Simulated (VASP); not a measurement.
# Si: on-the-fly training of a machine-learned force field

Si, Fd-3m (no. 227), 64 atoms in the cell. PBE, machine-learned force field (on-the-fly training); PAW potentials Si (PBE set).

Atoms in the training cell: 64; Temperature the field is meant for (K): 300; Ensemble of the training: NpT, Langevin, temperature ramp.

## Input

INCAR:
```
SYSTEM = Si
PREC = Normal
ENCUT = 320
EDIFF = 1E-6
ISMEAR = 0
SIGMA = 0.05
ALGO = Normal
LREAL = Auto
LASPH = .TRUE.
NELM = 80
NELMIN = 4
LWAVE = .FALSE.
LCHARG = .FALSE.
GGA = PE
NCORE = 4
IBRION = 0
NSW = 4500
POTIM = 2
TEBEG = 90
TEEND = 390
ISYM = 0
MDALGO = 3
LANGEVIN_GAMMA = 10
ISIF = 3
RANDOM_SEED = 580541 0 0
LANGEVIN_GAMMA_L = 5
PMASS = 100
ML_LMLFF = .TRUE.
ML_MODE = train
NWRITE = 0
ML_MCONF = 600
ML_MB = 1200
```

KPOINTS:
```
k-points
0
Gamma
  1 1 1
```

POSCAR:
```
Si
1.0
   10.887404746000      0.000000000000      0.000000000000
    0.000000000000     10.887404746000      0.000000000000
    0.000000000000      0.000000000000     10.887404746000
Si
64
Direct
    0.745580591827      0.242701516882      0.248631290223
    0.002317054879      0.506260701567      0.250604587054
   -0.003045614635      0.245675110605      0.504126304412
    0.259009216142      0.251503216509      0.243203180963
    0.494719043365      0.508817633548      0.251118076044
    0.740454282451      0.749538754029      0.243589513751
   -0.003467978506     -0.002689378238      0.246068961952
    0.503049643969      0.249652336034      0.496751670733
    0.752257495718      0.504573295435      0.490945371777
   -0.001414828230      0.744595145240      0.499045749310
    0.742894071029      0.250114023835      0.749791213378
   -0.001677191717      0.494224923958      0.747816612831
   -0.006014264706      0.242531505288      0.001238784105
    0.243886422171      0.756449449406      0.253949082482
    0.488990121673      0.001499690013      0.243928489002
    0.250182176860      0.500240453957      0.489041852482
    0.498713618925      0.748590352592      0.505301541851
    0.743489099548      0.004067315848      0.493943610317
    0.248174270726      0.245368190007      0.757983893257
    0.503131396947      0.513401168926      0.753537572419
    0.754656717115      0.754632965684      0.746656990991
   -0.000385923633      0.007441932578      0.747814626491
    0.501040465762      0.249883038460      0.003357364810
    0.747989004264      0.499160340454      0.001335753199
    0.000567755903      0.745233173930      0.004936620236
    0.242844128209     -0.006619294002      0.492932245151
    0.255328940927      0.748012703428      0.744648662003
    0.493739436969      0.002320834840      0.744186820346
    0.242989633950      0.503383688272     -0.006595002694
    0.498223057790      0.749962737454     -0.002454223264
    0.749701890600      0.007377920801     -0.002848580528
    0.243060014641     -0.010122223329     -0.001128456900
    0.873058727390      0.376460904117      0.372441568845
    0.122362244864      0.621024861215      0.372135627170
    0.125883002203      0.372903893153      0.625553530553
    0.385477357521      0.377640398673      0.366314239442
    0.634553403916      0.626916767374      0.369811913536
    0.879998706187      0.875097299281      0.371609558215
    0.121508760681      0.119525241891      0.375265181566
    0.630890200936      0.373208652440      0.627319142908
    0.885336601408      0.618306445413      0.626419193995
    0.123311239819      0.869162487069      0.619346602023
    0.874915764261      0.377391001830      0.872070432303
    0.125299743854      0.628980059553      0.876634335751
    0.129787202515      0.377542730534      0.127689377425
    0.385066498532      0.878434272289      0.375713509612
    0.628912468508      0.119934750584      0.373138924049
    0.379371404606      0.628476237257      0.633532951940
    0.625057716393      0.866941177032      0.635731190635
    0.881022883338      0.119165345415      0.632582102634
    0.375178570373      0.365003519780      0.872683448363
    0.622195453760      0.633767092971      0.870634944890
    0.873602326195      0.873474783587      0.872911498074
    0.119962578783      0.126207378145      0.880934222185
    0.628438712893      0.369888593906      0.118663416853
    0.875655657926      0.621106068360      0.121527185329
    0.115743278395      0.885749071876      0.130051447102
    0.369632840307      0.130005106109      0.632398386322
    0.361831278498      0.871974789869      0.872861896969
    0.628572501356      0.124330609497      0.873730103227
    0.374678317889      0.635213594981      0.136903555642
    0.622107705008      0.869895510832      0.139838539818
    0.869600671201      0.121840007157      0.125201599060
    0.377663148411      0.130670968831      0.127154657960
```

Commands:
```
cat potpaw_PBE.64/Si/POTCAR > POTCAR
# POSCAR: the crystal's sites, moved at random by about 0.06 A along each axis
mpirun -np 8 vasp_gam > vasp.out
cp ML_ABN ../ML_AB.train
cp ML_FFN ../ML_FF.train
```

## Result

- MD steps with a DFT calculation: 84
- MD steps: 4500
- Force error on the training data while learning (meV/Å): 18.7
- Energy error on the training data while learning (meV/atom): 0.159
- Last threshold of the force error (eV/Å): 0.0048

Errors on the training data as learning went on:

| MD step | Energy (meV/atom) | Forces (meV/Å) | Stress (kbar) |
|---|---|---|---|
| 1 | 0.067 | 27.5 | 4.71 |
| 3 | 0.001 | 40.9 | 0.08 |
| 5 | 0.024 | 26.2 | 0.10 |
| 7 | 0.045 | 20.3 | 0.11 |
| 9 | 0.081 | 18.1 | 0.12 |
| 13 | 0.059 | 17.3 | 0.16 |
| 15 | 0.058 | 17.2 | 0.17 |
| 26 | 0.065 | 17.3 | 0.23 |
| 996 | 0.097 | 15.7 | 0.18 |
| 1617 | 0.092 | 15.8 | 0.27 |
| 2377 | 0.087 | 16.6 | 0.24 |
| 2836 | 0.125 | 17.3 | 0.31 |
| 3525 | 0.138 | 18.1 | 0.33 |
| 4076 | 0.154 | 18.4 | 0.33 |
| 4396 | 0.159 | 18.7 | 0.35 |

DFT calculations in each fifth of the run: 24, 15, 9, 17, 19.

ML_LOGFILE:
```
ML_LOGFILE 0.2.5

* MEMORY INFORMATION ********************

Estimated memory consumption for ML force field generation (MB):

Persistent allocations for force field  :    205.2
|
|-- CMAT for basis  :      9.4
|-- SINV for basis  :      4.7
|-- FMAT for basis  :    183.4
|-- DESC for basis  :      0.5
|-- DESC product matrix  :      2.4

Persistent allocations for ab initio data     :      3.3
|
|-- Ab initio data  :      3.1
|-- Ab initio data (new)  :      0.1

Temporary allocations for sparsification  :    185.9
|
|-- SVD matrices  :    185.8

Other temporary allocations  :     21.1
|
|-- Descriptors  :      7.5
|-- Regression  :      5.5
|-- Prediction  :      8.1

Total memory consumption  :    417.7

********************

* MACHINE LEARNING SETTINGS ********************

General settings
------------------------------------------------------------
Machine learning operation mode in strings (supertag)  :         train (I) ML_MODE
Machine learning operation mode  :             0     ML_ISTART
Machine learning force field type  :        kernel     ML_TYPE
Controls the verbosity of the output at each MD step when machine learning is used  :             1     ML_OUTPUT_MODE
[... 442 lines left out ...]

Program part                                         system clock (sec)       cpu time (sec)
---------------------------------------------------|--------------------|-------------------
Setup (file I/O, parameters,...)                   |              0.169 |              0.154
Descriptor and design matrix                       |              6.410 |              5.842
Sparsification of configurations                   |              0.661 |              0.613
Regression                                         |              0.419 |              0.381
Prediction                                         |             33.427 |             29.343
---------------------------------------------------|--------------------|-------------------
TOTAL                                              |             41.086 |             36.333

********************
```

Limits: These errors are on the data that the field was fitted to, not on fresh structures.

VASP 6.6.1 took 431 s on 8 cores (Intel Xeon 6975P-C (Granite Rapids)), a shared host.
